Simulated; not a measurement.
The calculation used DFT PBE, scalar-relativistic, plane waves, PAW. Several structures of LuSc₃F were relaxed, and the powder pattern of one of them was computed from 10° to 70° in 2θ (λ = 1.5406 Å; lines under 1 % are left out).

Cu Kα1 powder pattern (kinematic, no thermal factors).
```json
{"2θ (°)": "16.04", "relative intensity": "100"}
{"2θ (°)": "21.64", "relative intensity": "30"}
{"2θ (°)": "27.05", "relative intensity": "74"}
{"2θ (°)": "27.97", "relative intensity": "28"}
{"2θ (°)": "32.40", "relative intensity": "94"}
{"2θ (°)": "35.64", "relative intensity": "37"}
{"2θ (°)": "39.30", "relative intensity": "39"}
{"2θ (°)": "43.32", "relative intensity": "18"}
{"2θ (°)": "47.23", "relative intensity": "34"}
{"2θ (°)": "48.93", "relative intensity": "31"}
{"2θ (°)": "49.48", "relative intensity": "6"}
{"2θ (°)": "53.04", "relative intensity": "24"}
{"2θ (°)": "54.61", "relative intensity": "11"}
{"2θ (°)": "55.78", "relative intensity": "2"}
{"2θ (°)": "57.80", "relative intensity": "17"}
{"2θ (°)": "60.40", "relative intensity": "7"}
{"2θ (°)": "62.46", "relative intensity": "10"}
{"2θ (°)": "63.54", "relative intensity": "27"}
{"2θ (°)": "64.95", "relative intensity": "14"}
{"2θ (°)": "67.84", "relative intensity": "10"}
{"2θ (°)": "68.43", "relative intensity": "11"}
{"2θ (°)": "68.56", "relative intensity": "2"}
```

Question: Which structure gives it?
1. Space group P6/mmm (No. 191), hexagonal, a = 6.380 Å, c = 4.020 Å. Lu has 2 F at 2.01 Å, 12 Sc at 3.77 Å and 2 Lu at 4.02 Å; around Sc lie 4 Sc at 3.19 Å, 2 F at 3.19 Å, 4 Lu at 3.77 Å and 2 Sc at 4.02 Å; around F lie 2 Lu at 2.01 Å and 6 Sc at 3.19 Å.
2. Space group Pm-3m (No. 221), cubic, a = 4.714 Å. Lu is surrounded by 12 Sc at 3.33 Å; around Sc lie 2 F at 2.36 Å, 4 Lu at 3.33 Å and 8 Sc at 3.33 Å; F is surrounded by 6 Sc at 2.36 Å.
3. Space group P6mm (No. 183), hexagonal, a = 6.376 Å, c = 4.103 Å. Lu is surrounded by 2 F at 2.04–2.06 Å, 6 Sc at 3.37 Å and 2 Lu at 4.10 Å; around Sc lie 4 Sc at 3.19 Å, 2 F at 3.33 Å and 2 Lu at 3.37 Å; F is surrounded by 2 Lu at 2.04–2.06 Å and 6 Sc at 3.33 Å.

Answer: 3. Its strongest line, at 2θ = 16.04°, has d = λ/(2 sin θ) = 5.521 Å and is the (1 0 0) reflection of the conventional P6mm cell with a = 6.376 Å, c = 4.103 Å. The others have their strongest lines at 27.4° (1); 32.9° (2).

The cells needn't be stable.
